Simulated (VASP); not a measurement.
# KI (Fm-3m) in VASP: settings compared, part 2 of 2

VASP 6.6.1. The steps go on from the part before.

### Step 4. Electric field gradients, r2SCAN

POSCAR reads:

```
KI
1.0
    0.0000000000      3.5245500000      3.5245500000
    3.5245500000      0.0000000000      3.5245500000
    3.5245500000      3.5245500000      0.0000000000
K I
1 1
Direct
    0.0000000000      0.0000000000      0.0000000000
    0.5000000000      0.5000000000      0.5000000000
```

INCAR.step1 reads:

```
PREC = Accurate ; ENCUT = 520
ISMEAR = -1 ; SIGMA = 0.01
LREAL = False ; LASPH = True
NELM = 100 ; NBANDS = 15
GGA = PE ; ALGO = Normal
EDIFF = 1E-4 ; LWAVE = True
LCHARG = False
```

INCAR.step2 reads:

```
PREC = Accurate ; ENCUT = 520
EDIFF = 1E-8 ; ISMEAR = -1
SIGMA = 0.01 ; LREAL = False
LASPH = True ; NELM = 100
ALGO = Normal ; ISIF = 2
LWAVE = False ; LCHARG = False
METAGGA = R2SCAN ; LMIXTAU = True
LEFG = True ; NBANDS = 15
ISTART = 1
```

KPOINTS reads:

```
Automatic mesh
0
Gamma
  8 8 8
```

Potentials or basis: VASP PAW PBE potentials, release 64 (K_sv, I).

The run is started by

```bash
$ cat potpaw_PBE.64/K_sv/POTCAR potpaw_PBE.64/I/POTCAR > POTCAR
$ cp INCAR.step1 INCAR
$ mpirun -np 1 vasp_std > vasp.out
$ cp INCAR.step2 INCAR
$ mpirun -np 1 vasp_std > vasp.out
```

OUTCAR:

```text
PREC = Accurate
   ENCUT = 520
   EDIFF = 1E-8
   ISMEAR = -1
   LREAL = False
   LASPH = True
   NELM = 100
   ISIF = 2
   METAGGA = R2SCAN
   ISTART = 1

 ion  position               nearest neighbor table
   1  0.000  0.000  0.000-   2 3.52   2 3.52   2 3.52   2 3.52   2 3.52   2 3.52
   2  0.500  0.500  0.500-   1 3.52   1 3.52   1 3.52   1 3.52   1 3.52   1 3.52

  LATTYP: Found a face centered cubic cell.
 ALAT       =     7.0491000000

  Lattice vectors:

 A1 = (   0.0000000000,   3.5245500000,   3.5245500000)
 A2 = (   3.5245500000,   0.0000000000,   3.5245500000)
 A3 = (   3.5245500000,   3.5245500000,   0.0000000000)

Analysis of symmetry for initial positions (statically):
=====================================================================
 Subroutine PRICEL returns:
 Original cell was already a primitive cell.

 Routine SETGRP: Setting up the symmetry group for a
 face centered cubic supercell.

 Subroutine GETGRP returns: Found 48 space group operations
[... 621 lines left out ...]
     0.000000000  3.524550000  3.524550000    -0.141862082  0.141862082  0.141862082
     3.524550000  0.000000000  3.524550000     0.141862082 -0.141862082  0.141862082
     3.524550000  3.524550000  0.000000000     0.141862082  0.141862082 -0.141862082

 POSITION                                       TOTAL-FORCE (eV/Angst)
 -----------------------------------------------------------------------------------
      0.00000      0.00000      0.00000         0.000000      0.000000      0.000000
      3.52455      3.52455      3.52455         0.000000      0.000000      0.000000
 -----------------------------------------------------------------------------------
    total drift:                                0.000000     -0.000000     -0.000000

  FREE ENERGIE OF THE ION-ELECTRON SYSTEM (eV)
  ---------------------------------------------------
  free  energy   TOTEN  =       -33.9829160022 eV

  energy  without entropy=      -33.9829160022  energy(sigma->0) =      -33.98291600

 Electric field gradients (V/A^2)
---------------------------------------------------------------------
 ion       V_xx      V_yy      V_zz      V_xy      V_xz      V_yz
---------------------------------------------------------------------
   1       0.000     0.000    -0.000    -0.000    -0.000    -0.000
   2       0.000     0.000    -0.000    -0.000    -0.000    -0.000
---------------------------------------------------------------------

 Electric field gradients after diagonalization (V/A^2)
 (convention: |V_zz| > |V_xx| > |V_yy|)
----------------------------------------------------------------------
 ion       V_xx      V_yy      V_zz     asymmetry (V_yy - V_xx)/ V_zz
----------------------------------------------------------------------
   1       0.000     0.000    -0.001       0.000
   2       0.000     0.000    -0.000       0.000
----------------------------------------------------------------------

           NMR quadrupolar parameters

 Cq : quadrupolar parameter    Cq=e*Q*V_zz/h
 eta: asymmetry parameters     (V_yy - V_xx)/ V_zz
 Q  : nuclear electric quadrupole moment in mb (millibarn)
----------------------------------------------------------------------
 ion       Cq(MHz)       eta       Q (mb)
----------------------------------------------------------------------
   1      -0.000       0.000       1.000
   2      -0.000       0.000       1.000
----------------------------------------------------------------------
```

OUTCAR.step1:

```text
PREC = Accurate
   ENCUT = 520
   ISMEAR = -1
   LREAL = False
   LASPH = True
[... 653 lines left out ...]
      0.00000      0.00000      0.00000         0.000000     -0.000000      0.000000
      3.52455      3.52455      3.52455         0.000000      0.000000     -0.000000
 -----------------------------------------------------------------------------------
    total drift:                                0.000000     -0.000000     -0.000000

  FREE ENERGIE OF THE ION-ELECTRON SYSTEM (eV)
  ---------------------------------------------------
  free  energy   TOTEN  =        -5.5538114905 eV

  energy  without entropy=       -5.5538114905  energy(sigma->0) =       -5.55381149
```

OSZICAR.step1:

```text
N       E                     dE             d eps       ncg     rms          rms(c)
DAV:   1     0.863688372557E+02    0.86369E+02   -0.63992E+03   870   0.905E+02
DAV:   2    -0.278917381503E+00   -0.86648E+02   -0.81479E+02  1115   0.211E+02
DAV:   3    -0.537605276961E+01   -0.50971E+01   -0.50763E+01  1232   0.443E+01
DAV:   4    -0.563157390333E+01   -0.25552E+00   -0.25545E+00  1419   0.879E+00
DAV:   5    -0.563339631936E+01   -0.18224E-02   -0.18224E-02  1210   0.764E-01    0.309E+00
DAV:   6    -0.555179642564E+01    0.81600E-01   -0.92894E-02  1115   0.178E+00    0.221E+00
DAV:   7    -0.554817409773E+01    0.36223E-02   -0.11250E-01  1178   0.170E+00    0.785E-01
DAV:   8    -0.555319656984E+01   -0.50225E-02   -0.12048E-02   968   0.718E-01    0.132E-01
DAV:   9    -0.555365662723E+01   -0.46006E-03   -0.90111E-04  1227   0.177E-01    0.744E-02
DAV:  10    -0.555376772836E+01   -0.11110E-03   -0.10850E-04   918   0.584E-02    0.203E-02
DAV:  11    -0.555381149052E+01   -0.43762E-04   -0.58227E-05   822   0.455E-02
   1 F= -.55538115E+01 E0= -.55538115E+01  d E =-.494207E-15
```

Wall time 2.6 min (1 thread of Intel Xeon Platinum 8488C (Sapphire Rapids), shared host); peak memory 0.27 GiB.

Results:

* Free energy: -33.9829 eV
* Pressure: 0.2 GPa
* Band gap on the k mesh: 4.63 eV
* Largest electric field gradient by atom: under 0.05 V/Å² on every atom

Caveat: the PAW data sets were made with another functional, which shifts forces and pressure a little; spin-orbit coupling is left out, which moves the levels of the heavy elements.

### Step 5. The runs side by side

| level | potentials or basis | spin | gap on the mesh (eV) | pressure (GPa) |
| --- | --- | --- | --- | --- |
| PBE | VASP PAW PBE potentials, release 64 (K_sv, I) | non-collinear, zero start, SOC | - | 0.7 |
| LDA | VASP PAW LDA potentials, release 64 (K_sv, I) | off | 3.63 | -1.2 |
| r2SCAN | VASP PAW PBE potentials, release 64 (K_sv, I) | off | 4.63 | 0.2 |

Alike in all rows: task electric field gradients; cell as given; k mesh 8 × 8 × 8; cutoff (eV) 520; smearing fermi-dirac 0.01 eV.

Caveats: spin-orbit coupling is left out, which moves the levels of the heavy elements (at least some runs); the PAW data sets were made with another functional, which shifts forces and pressure a little (at least some runs).

Total energies depend on the potentials used, so only differences within one code and one set of settings carry meaning.

### Step 6. Comparison with measurements

Step 4. A measured gap of KI is 6.32 eV (a printed reference work, monograph); the calculated 4.63 eV misses it by -1.69 eV. Spin-orbit coupling on I is left out. The value is that of r2SCAN on a finite k mesh, which can miss the band edges, without temperature or zero-point motion.
